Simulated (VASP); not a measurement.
# Ga2AsP (Cm) in VASP: notebook, part 2 of 2

VASP 6.6.1. The steps go on from the part before.

**3. Band structure, PBEsol**

This run uses another cell than the first one, of 21.58 Å³/atom, 0.983 times its volume.

Contents of POSCAR:

```
Ga2AsP                                  
1.0
   -2.6358873702     -5.6014842030     -2.6671922794
   -5.3427275002      2.7805386564      2.7805337680
   -0.0000174729      5.8686271295     -5.8686522822
  Ga              As              P             
     8     4     4
Direct
     0.4929820515669102    0.2548738664296697    0.8732298346959334
     0.4929820515669102    0.2548738664296697    0.3732298346959334
     0.9892331716691185    0.9887730244470220    0.4972882740909819
     0.9892331716691185    0.9887730244470220    0.9972882740909819
     0.5033055588463482    0.7408170170489649    0.6258385682065223
     0.0071396437091940    0.5067313737264334    0.7518055371948104
     0.5033055588463482    0.7408170170489649    0.1258385682065222
     0.0071396437091940    0.5067313737264334    0.2518055371948104
     0.8785976898772491    0.3176573173345303    0.9696635354735581
     0.8785976898772491    0.3176573173345303    0.4696635354735581
     0.3745735791497576    0.0610752669064875    0.5936330525434915
     0.3745735791497576    0.0610752669064875    0.0936330525434916
     0.8750767684898153    0.8114998097395130    0.7187584888268150
     0.3790915366916072    0.5685723243673796    0.8447827089678875
     0.8750767684898153    0.8114998097395130    0.2187584888268149
     0.3790915366916072    0.5685723243673796    0.3447827089678875
```

Contents of INCAR.step1:

```
SYSTEM = Ga2AsP
ALGO = Fast
EDIFF = 1E-7
ENCUT = 520
GGA = PS
ISIF = 2
ISMEAR = 0
LASPH = .TRUE.
LCHARG = .TRUE.
LREAL = .FALSE.
LWAVE = .FALSE.
NBANDS = 86
NELM = 100
PREC = Accurate
SIGMA = 0.02
```

Contents of KPOINTS.step1:

```
k-points
0
G
  2 2 1
  0 0 0
```

Contents of INCAR.step2:

```
SYSTEM = Ga2AsP
ALGO = Fast
EDIFF = 1E-7
ENCUT = 520
GGA = PS
ICHARG = 11
ISIF = 2
ISMEAR = 0
LASPH = .TRUE.
LCHARG = .FALSE.
LREAL = .FALSE.
LWAVE = .FALSE.
NBANDS = 86
NELM = 100
PREC = Accurate
SIGMA = 0.05
```

Contents of KPOINTS.step2:

```
path XGY,LGZ,NGM,RG
20
line-mode
reciprocal
 0.0000000000  0.0000000000 -0.5000000000  X
 0.0000000000  0.0000000000  0.0000000000  G

 0.0000000000  0.0000000000  0.0000000000  G
 0.0000000000  0.5000000000  0.0000000000  Y

 0.0000000000  0.5000000000 -0.5000000000  L
 0.0000000000  0.0000000000  0.0000000000  G

 0.0000000000  0.0000000000  0.0000000000  G
 0.5000000000 -0.5000000000  0.0000000000  Z

 0.5000000000 -0.5000000000 -0.5000000000  N
 0.0000000000  0.0000000000  0.0000000000  G

 0.0000000000  0.0000000000  0.0000000000  G
 0.5000000000  0.0000000000  0.0000000000  M

 0.5000000000  0.0000000000 -0.5000000000  R
 0.0000000000  0.0000000000  0.0000000000  G
```

Potentials or basis: VASP PAW PBE potentials, release 64 (Ga_d, As, P).

Launch:

```sh
$ cat potpaw_PBE.64/Ga_d/POTCAR potpaw_PBE.64/As/POTCAR potpaw_PBE.64/P/POTCAR > POTCAR
$ cp INCAR.step1 INCAR
$ cp KPOINTS.step1 KPOINTS
$ mpirun -np 8 vasp_std > vasp.out
$ cp INCAR.step2 INCAR
$ cp KPOINTS.step2 KPOINTS
$ mpirun -np 8 vasp_std > vasp.out
```

Wall time 24 min (8 MPI ranks of AMD EPYC 7R43 (Zen 3), shared host); peak memory 0.76 GiB.

Results (log left out):

| Property | Result |
| --- | --- |
| Band gap on the k mesh | 0.54 eV |
| Band gap along the path | 0.54 eV |

Levels at the corners of the path, in eV from the valence-band top:
```
point  band 69  band 70  band 71  band 72  band 73  band 74  band 75  band 76
    X    -1.33    -1.33    -0.69    -0.69     2.55     2.55     2.78     2.79
    Γ    -1.19    -0.36    -0.12     0.00     0.54     0.73     1.42     1.45
    Γ    -1.19    -0.36    -0.12     0.00     0.54     0.73     1.42     1.45
    Y    -1.41    -1.31    -1.20    -0.92     1.29     1.36     1.36     1.69
    L    -0.97    -0.97    -0.84    -0.84     2.29     2.29     2.58     2.58
    Γ    -1.19    -0.36    -0.12     0.00     0.54     0.73     1.42     1.45
    Γ    -1.19    -0.36    -0.12     0.00     0.54     0.73     1.42     1.45
    Z    -1.38    -1.31    -1.01    -0.92     1.26     1.29     1.36     1.47
    N    -1.76    -1.76    -1.51    -1.51     2.13     2.13     2.50     2.50
    Γ    -1.19    -0.36    -0.12     0.00     0.54     0.73     1.42     1.45
    Γ    -1.19    -0.36    -0.12     0.00     0.54     0.73     1.42     1.45
    M    -1.12    -1.07    -0.75    -0.73     0.56     0.67     1.15     1.18
    R    -1.63    -1.63    -1.15    -1.15     2.14     2.14     2.75     2.75
    Γ    -1.19    -0.36    -0.12     0.00     0.54     0.73     1.42     1.45
```

Caveat: the k mesh is coarse (spacing up to 0.80 Å⁻¹), so the values aren't converged; the log is that of the step along the path at fixed density, whose energy, stress, charges and moments have no meaning; the PAW data sets were made with another functional, which shifts forces and pressure a little.

**4. Band structure, LDA**

This run uses another cell than the first one, of 20.75 Å³/atom, 0.945 times its volume.

Contents of INCAR:

```
PREC = Accurate ; ENCUT = 300
EDIFF = 1E-7 ; ISMEAR = 0
SIGMA = 0.02 ; LREAL = F
LASPH = T ; NELM = 80
ALGO = Normal ; ISIF = 2
LWAVE = F ; LCHARG = F
GGA = CA ; NBANDS = 86
KPAR = 2
```

Contents of KPOINTS:

```
Automatic mesh
0
Gamma
  2 2 2
```

Contents of POSCAR:

```
Ga2AsP                                  
1.0
   -2.7348772357     -5.4985824048     -2.7366146010
   -5.4667083241      2.7444854341      2.7431654105
   -0.0026968483      5.5293439818     -5.5320913225
  Ga              As              P             
     8     4     4
Direct
     0.4948193930594999    0.2568676845734426    0.8736270814776192
     0.4948193930594998    0.2568676845734426    0.3736270814776191
     0.9917216838178423    0.9912666369443968    0.4979197329126127
     0.9917216838178423    0.9912666369443968    0.9979197329126128
     0.5052326102790125    0.7429717277945255    0.6261364645527036
     0.0084239667021755    0.5081510020953229    0.7518810671394830
     0.5052326102790125    0.7429717277945255    0.1261364645527035
     0.0084239667021755    0.5081510020953229    0.2518810671394831
     0.8762000225475370    0.3151293375678305    0.9690661598595477
     0.8762000225475370    0.3151293375678305    0.4690661598595476
     0.3726550438161002    0.0593245216074742    0.5932970554115741
     0.3726550438161002    0.0593245216074742    0.0932970554115742
     0.8736322734817205    0.8098707521252034    0.7186412338611473
     0.3773150062961124    0.5664183372918034    0.8444312047853126
     0.8736322734817205    0.8098707521252034    0.2186412338611472
     0.3773150062961124    0.5664183372918034    0.3444312047853125
```

Contents of KPOINTS_OPT:

```
path XGY,LGZ,NGM,RG
10
line-mode
reciprocal
 0.0000000000  0.0000000000 -0.5000000000  X
 0.0000000000  0.0000000000  0.0000000000  G

 0.0000000000  0.0000000000  0.0000000000  G
 0.0000000000  0.5000000000  0.0000000000  Y

 0.0000000000  0.5000000000 -0.5000000000  L
 0.0000000000  0.0000000000  0.0000000000  G

 0.0000000000  0.0000000000  0.0000000000  G
 0.5000000000 -0.5000000000  0.0000000000  Z

 0.5000000000 -0.5000000000 -0.5000000000  N
 0.0000000000  0.0000000000  0.0000000000  G

 0.0000000000  0.0000000000  0.0000000000  G
 0.5000000000  0.0000000000  0.0000000000  M

 0.5000000000  0.0000000000 -0.5000000000  R
 0.0000000000  0.0000000000  0.0000000000  G
```

Potentials or basis: VASP PAW LDA potentials, release 64 (Ga_d, As, P).

Launch:

```sh
$ cat potpaw_LDA.64/Ga_d/POTCAR potpaw_LDA.64/As/POTCAR potpaw_LDA.64/P/POTCAR > POTCAR
$ mpirun -np 8 vasp_std > vasp.out
```

Run time: 2.6 min. Hardware: 8 MPI ranks of Intel Xeon Platinum 8488C (Sapphire Rapids), shared host; peak memory 0.19 GiB.

It converged, with:

```yaml
Free_energy: -79.8913 eV
Largest_force: 0.004 eV/Å
Band_gap_on_the_k_mesh: 1.17 eV
Band_gap_along_the_path: 1.17 eV
```

Forces in eV/Å, atoms in the order of the input:
```
Ga   0.001  0.000 -0.001
Ga   0.001  0.000 -0.001
Ga   0.002  0.001  0.001
Ga   0.002  0.001  0.001
Ga  -0.002  0.000  0.001
Ga   0.001 -0.003 -0.003
Ga  -0.002  0.000  0.001
Ga   0.001 -0.003 -0.003
As   0.001 -0.001  0.000
As   0.001 -0.001  0.000
As  -0.002 -0.001 -0.001
As  -0.002 -0.001 -0.001
P   -0.003  0.002  0.001
P    0.002  0.001  0.002
P   -0.003  0.002  0.001
P    0.002  0.001  0.002
```

Levels at the corners of the path, in eV from the valence-band top:
| point | band 70 | band 71 | band 72 | band 73 | band 74 | band 75 |
| --- | --- | --- | --- | --- | --- | --- |
| X | -1.36 | -0.59 | -0.59 | 2.63 | 2.63 | 2.78 |
| Γ | -0.03 | -0.02 | 0.00 | 1.17 | 1.19 | 2.06 |
| Γ | -0.03 | -0.02 | 0.00 | 1.17 | 1.19 | 2.06 |
| Y | -1.15 | -1.11 | -1.06 | 1.27 | 1.31 | 1.58 |
| L | -1.07 | -0.89 | -0.89 | 2.38 | 2.38 | 2.78 |
| Γ | -0.03 | -0.02 | 0.00 | 1.17 | 1.19 | 2.06 |
| Γ | -0.03 | -0.02 | 0.00 | 1.17 | 1.19 | 2.06 |
| Z | -1.16 | -1.00 | -0.58 | 1.25 | 1.31 | 1.59 |
| N | -1.83 | -1.56 | -1.56 | 2.14 | 2.14 | 2.45 |
| Γ | -0.03 | -0.02 | 0.00 | 1.17 | 1.19 | 2.06 |
| Γ | -0.03 | -0.02 | 0.00 | 1.17 | 1.19 | 2.06 |
| M | -0.71 | -0.70 | -0.63 | 1.19 | 1.25 | 1.43 |
| R | -1.60 | -1.21 | -1.21 | 2.19 | 2.19 | 2.75 |
| Γ | -0.03 | -0.02 | 0.00 | 1.17 | 1.19 | 2.06 |

Caveat: the k mesh is coarse (spacing up to 0.50 Å⁻¹), so the values aren't converged; the cutoff is under 1.25 times the usual one of these potentials, so pressure, stress and relaxed cells hold a basis-set (Pulay) error.

**5. Band structure, PBEsol**

This run uses another cell than the first one, of 18.67 Å³/atom, 0.850 times its volume.

Contents of INCAR:

```
  PREC = Accurate
  ENCUT = 200
  EDIFF = 1E-7
  ISMEAR = 0
  SIGMA = 0.02
  LREAL = False
  LASPH = True
  NELM = 100
  ALGO = Fast
  ISIF = 2
  LWAVE = False
  LCHARG = False
  GGA = PS
  NBANDS = 86
  KPAR = 8
```

Contents of KPOINTS:

```
regular mesh
0
Gamma
  4 4 4
```

Contents of POSCAR:

```
Ga2AsP                                  
1.0
   -2.6514492126     -5.3063606285     -2.6524982701
   -5.3052679320      2.6537772927      2.6536683118
    0.0001455808      5.3070704151     -5.3065615039
  Ga              As              P             
     8     4     4
Direct
     0.4937137495053066    0.2576341727745957    0.8734101321887485
     0.4937137495053066    0.2576341727745957    0.3734101321887485
     0.9909159875682219    0.9910776424524003    0.4977270217827542
     0.9909159875682219    0.9910776424524003    0.9977270217827543
     0.5060928151720256    0.7424502417246233    0.6265493151184111
     0.0090884832180590    0.5088890243608098    0.7522628037535416
     0.5060928151720256    0.7424502417246233    0.1265493151184110
     0.0090884832180590    0.5088890243608098    0.2522628037535416
     0.8756915216406399    0.3147285460149044    0.9689165626498503
     0.8756915216406399    0.3147285460149044    0.4689165626498503
     0.3726027415571601    0.0581089625500163    0.5931390265273488
     0.3726027415571601    0.0581089625500163    0.0931390265273491
     0.8742533826636869    0.8099639177680817    0.7185622152839933
     0.3776413186749000    0.5671474923545683    0.8444329226953523
     0.8742533826636869    0.8099639177680817    0.2185622152839931
     0.3776413186749000    0.5671474923545683    0.3444329226953523
```

Edit KPOINTS_OPT of step 4 so:

```diff
@@ -1,3 +1,3 @@
 path XGY,LGZ,NGM,RG
-10
+20
 line-mode
```

Potentials or basis: VASP PAW PBE potentials, release 64 (Ga_d, As, P).

Launch:

```sh
$ cat potpaw_PBE.64/Ga_d/POTCAR potpaw_PBE.64/As/POTCAR potpaw_PBE.64/P/POTCAR > POTCAR
$ mpirun -np 8 vasp_std > vasp.out
```

OUTCAR:

```text
PREC = Accurate
   ENCUT = 200
   EDIFF = 1E-7
   ISMEAR = 0
   LREAL = False
   LASPH = True
   NELM = 100
   ISIF = 2
   GGA = PS

 ion  position               nearest neighbor table
   1  0.494  0.258  0.873-  14 2.25  11 2.33  12 2.33   9 2.34
   2  0.494  0.258  0.373-  16 2.25  12 2.33  11 2.33  10 2.34
   3  0.991  0.991  0.498-  15 2.27  13 2.27  10 2.34  11 2.34
   4  0.991  0.991  0.998-  13 2.27  15 2.27   9 2.34  12 2.34
[... 2350 lines left out ...]
  -------------------------------------------------------------------------------------
  Total      -39.1178111    -39.1465884    -38.8761492      0.0963100     -0.1072179      0.0564135
  in kB     -209.7866928   -209.9410239   -208.4906730      0.5165052     -0.5750039      0.3025424
  external PRESSURE =    -209.4061299 kB  Pullay stress =       0.0000000 kB

 VOLUME and BASIS-vectors are now :
 -----------------------------------------------------------------------------
  energy-cutoff  :      200.00
  volume of cell :      298.75
      direct lattice vectors                 reciprocal lattice vectors
    -2.651449213 -5.306360629 -2.652498270    -0.094278440 -0.094233945 -0.094245569
    -5.305267932  2.653777293  2.653668312    -0.141374375  0.047097867  0.047098506
     0.000145581  5.307070415 -5.306561504    -0.023572194  0.070655451 -0.117784365

 POSITION                                       TOTAL-FORCE (eV/Angst)
 -----------------------------------------------------------------------------------
     -2.67575      2.69913     -5.26070         0.016769     -0.023423     -0.024146
     -2.67582      0.04559     -2.60742         0.016769     -0.023423     -0.024146
     -7.88522      0.01341     -2.63963        -0.031551      0.003134      0.000013
     -7.88515      2.66695     -5.29291        -0.031551      0.003134      0.000013
     -5.28069      2.60993     -2.69702        -0.012227      0.021452      0.022052
     -2.72378      5.29456     -2.66561         0.026769     -0.001735      0.001423
[... 8 lines left out ...]
     -6.61508     -1.32971     -1.32939        -0.007101     -0.000847     -0.001480
     -4.01012      1.32911     -1.32443         0.006308      0.002917      0.002945
 -----------------------------------------------------------------------------------
    total drift:                                0.001794      0.000746     -0.004771

  FREE ENERGIE OF THE ION-ELECTRON SYSTEM (eV)
  ---------------------------------------------------
  free  energy   TOTEN  =       -70.8823034084 eV

  energy  without entropy=      -70.8823034084  energy(sigma->0) =      -70.88230341
```

Run time: 2.7 min. Hardware: 8 MPI ranks of AMD EPYC 7R13 (Zen 3), shared host; peak memory 0.39 GiB.

The run converged, but a check on its numbers failed (symmetry, net force, bounds or a known fault of this set-up), so they aren't taken as properties of the crystal.

Caveat: the cutoff lies under the usual one of these potentials, so the numbers hold a large basis-set error; the PAW data sets were made with another functional, which shifts forces and pressure a little.

**6. Summary**

```csv
level,potentials or basis,cell,k mesh,cutoff (eV),mesh quality,gap on the mesh (eV)
PBEsol,"VASP PAW PBE potentials, release 64 (Ga_d, As, P)","Cm, 21.96 Å³/atom",4 × 4 × 4,520,not flagged,0.88
PBEsol,"VASP PAW PBE potentials, release 64 (Ga_d, As, P)","Cm, 21.58 Å³/atom",2 × 2 × 1,520,coarse,0.54
LDA,"VASP PAW LDA potentials, release 64 (Ga_d, As, P)","P1, 20.75 Å³/atom",2 × 2 × 2,300,coarse,1.17
```

Alike in all rows: task band structure; no spin polarisation; smearing gaussian 0.02 eV.

Caveats: some runs use coarse meshes; the PAW data sets were made with another functional, which shifts forces and pressure a little (some runs); the cutoff is under 1.25 times the usual one of these potentials, so pressure, stress and relaxed cells hold a basis-set (Pulay) error (some runs).

Total energies depend on the potentials used, so only differences within one code and one set of settings carry meaning.
